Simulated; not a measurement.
All numbers below come from DFT PBE, scalar-relativistic, plane waves, PAW. Settings: cutoff 420 eV, Γ-centred meshes spaced at most about 0.3 Å⁻¹, and about 0.25 Å⁻¹ or finer for metals (2π included), Gaussian smearing. No spin polarisation.

Temperature and zero-point effects are left out.

Compare these two cells of TiGe2W4, each relaxed at this level.

A.

```cif
data_structure
_symmetry_space_group_name_H-M 'P4_2/mnm'
_symmetry_Int_Tables_number 136
_cell_length_a 7.3476
_cell_length_b 7.3476
_cell_length_c 4.3915
_cell_angle_alpha 90.000
_cell_angle_beta 90.000
_cell_angle_gamma 90.000
_cell_volume 237.08
loop_
_atom_site_label
_atom_site_type_symbol
_atom_site_symmetry_multiplicity
_atom_site_Wyckoff_symbol
_atom_site_fract_x
_atom_site_fract_y
_atom_site_fract_z
_atom_site_occupancy
Ti1 Ti 2 a 0.00000 0.00000 0.00000 1
Ge1 Ge 4 g 0.30674 0.69326 0.00000 1
W1 W 8 i 0.11331 0.63883 0.50000 1
```

B.

```cif
data_structure
_symmetry_space_group_name_H-M 'P-4m2'
_symmetry_Int_Tables_number 115
_cell_length_a 3.7353
_cell_length_b 3.7353
_cell_length_c 8.6228
_cell_angle_alpha 90.000
_cell_angle_beta 90.000
_cell_angle_gamma 90.000
_cell_volume 120.31
loop_
_atom_site_label
_atom_site_type_symbol
_atom_site_symmetry_multiplicity
_atom_site_Wyckoff_symbol
_atom_site_fract_x
_atom_site_fract_y
_atom_site_fract_z
_atom_site_occupancy
Ti1 Ti 1 b 0.50000 0.50000 0.00000 1
Ge1 Ge 2 g 0.50000 0.00000 0.76055 1
W1 W 2 g 0.50000 0.00000 0.24614 1
W2 W 1 c 0.50000 0.50000 0.50000 1
W3 W 1 d 0.00000 0.00000 0.50000 1
```

Problem. Which would you expect to be lower, and how large is the difference?

Solution. A is lower, by 156 meV/atom. A has space group P4_2/mnm (No. 136), 16.9 Å³/atom and no gap on its mesh; B has space group P-4m2 (No. 115), 17.2 Å³/atom and no gap. Counting Ti or W atoms around Ge (for each partner element, those within 1.25 times its shortest distance or 1.15 times the sum of covalent radii, where it is the nearest in units of that sum or under 1.3; a plus sign parts groups by distance over the sum of covalent radii), A has Ge 6+3 and B has Ge 10. Even the lower one lies +0.23 eV/atom against the reference forms of the elements (uncorrected), so neither is stable at this level. Both come from invented guesses.

Spin–orbit coupling, which can matter for W, is left out. Cells relaxed within their symmetry can be saddle points.
